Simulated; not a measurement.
The calculation used an electronic-structure code, DFT PBE, scalar-relativistic, plane waves, PAW. All cells share a 420 eV cutoff and Γ-centred k meshes spaced at most about 0.3 Å⁻¹ (about 0.25 or finer for metals, 2π included). Collinear spin in cells that started with moments and kept them past the coarse steps, no spin elsewhere.

These are static total energies at zero pressure.

Two forms of Mg₂TiO₃ were relaxed alike.

A. (site moments Ti -0.8 μB)

```
CELL_PARAMETERS angstrom
7.20573 0.00000 0.00000
-3.60286 6.24034 0.00000
0.00000 0.00000 3.64559
ATOMIC_POSITIONS crystal
Mg 0.33333 0.66667 0.00000
Mg 0.66667 0.33333 0.00000
Ti 0.00000 0.00000 0.00000
O 0.33333 0.66667 0.50000
O 0.66667 0.33333 0.50000
O 0.00000 0.00000 0.50000
```

B. (site moments Ti 0.9 μB)

```
CELL_PARAMETERS angstrom
5.38057 0.00000 0.00000
-2.69028 4.65971 0.00000
0.00000 0.00000 2.69972
ATOMIC_POSITIONS crystal
Mg 0.66667 0.33333 0.00000
Mg 0.33333 0.66667 0.00000
Ti 0.00000 0.00000 0.00000
O 0.50000 0.00000 0.50000
O 0.00000 0.50000 0.50000
O 0.50000 0.50000 0.50000
```

Question: Which would you expect to be lower, and how large is the difference?

Answer: B is lower, by 0.31 eV/atom. A has space group P6/mmm (No. 191), 27.3 Å³/atom and no gap on its mesh; B has space group P6/mmm (No. 191), 11.3 Å³/atom and no gap. Counting O atoms around Mg and Ti (those within 1.25 times the shortest such distance or 1.15 times the sum of covalent radii; the shortest distance is added where it is long for a bond), A has Mg 2, Ti 2 and B has Mg 6, Ti 12 from 3.0 Å. Both come from invented guesses. A third cell relaxed alike, in P-4m2, lies 0.78 eV/atom below the lower of the two.

Weakly bound directions are ill-defined at this level, which has no dispersion term (P6/mmm at 27.3 Å³/atom), and this can change margins and order among such cells. In such compounds of Ti a zero gap at this level may well be an artefact, since no Hubbard U is applied. Another magnetic order may lie lower. Cells relaxed within their symmetry can be saddle points.

Timing: 3 of the runs behind this (PBE cell relaxation; inputs of 6 atoms) took 38 s to 2.8 min of wall time each, on one thread of Intel Xeon 6975P-C (Granite Rapids). Launch command: `dft run input.yaml --threads 1 --pin off --max-ram 2560MiB --backend cpu --events-out ev --progress --plain --runs-dir out`. The hosts were shared, so the times are rough. The program was a development build.
